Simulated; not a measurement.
## Which arrangement of a defect in β-Ga2O3 is lowest?

Calculated with an electronic-structure code (density functional theory, PAW, plane waves); no spin–orbit coupling unless a column names it. Supercell Ga47O72Mg, charge −1, a = 12.277 Å, b = 9.142 Å, c = 11.621 Å, α = 90.00°, β = 103.72°, γ = 90.00°, the single k point (¼, ¼, ¼) without its symmetry partners. All starts hold the same atoms, so total energies compare directly. Each was relaxed with PBEsol in a fixed cell.

Starts (places in fractions of the cell):
- start 1: Mg started on a Ga site at (0.659, 0.333, 0.657)
- start 2: Mg started on a Ga site at (0.410, 0.500, 0.602)

Question: Which start is likely to end lowest, and by about how much?

Answer: PBEsol: start 1, by 0.48 eV over the next.

| start | PBEsol energy above the lowest (eV) | moment (μB; PBEsol) | nearest atoms at the end (Å) |
| --- | --- | --- | --- |
| start 1 | 0.00 | 0 (no spin) | O 2.00, O 2.03, O 2.03, O 2.09 |
| start 2 | 0.48 | 0 (no spin) | O 1.91, O 1.92, O 1.92, O 1.95 |

By PBEsol the Boltzmann weight of the second against the lowest is about 0.004 at 1000 K, before site counts and vibrations.

Nearest atoms count from the first placed atom, else from the first vacant site. Each end is a point of small forces, not tested as a minimum, and a lower structure may exist that no start reached.

Time and hardware: 3 timed runs behind this (inputs of 120 atoms) took 7.4 to 81 s of wall time each, on one NVIDIA GB200 or GB300 GPU, with 8 threads of Arm Neoverse V2. Launch command of the longest: `dft run in.yaml --threads 8 --pin off --max-ram 118750MiB --runs-dir r --events-out ev --progress --plain --backend cuda --devices 0,`. The hosts were shared with other jobs. The program was a development build.
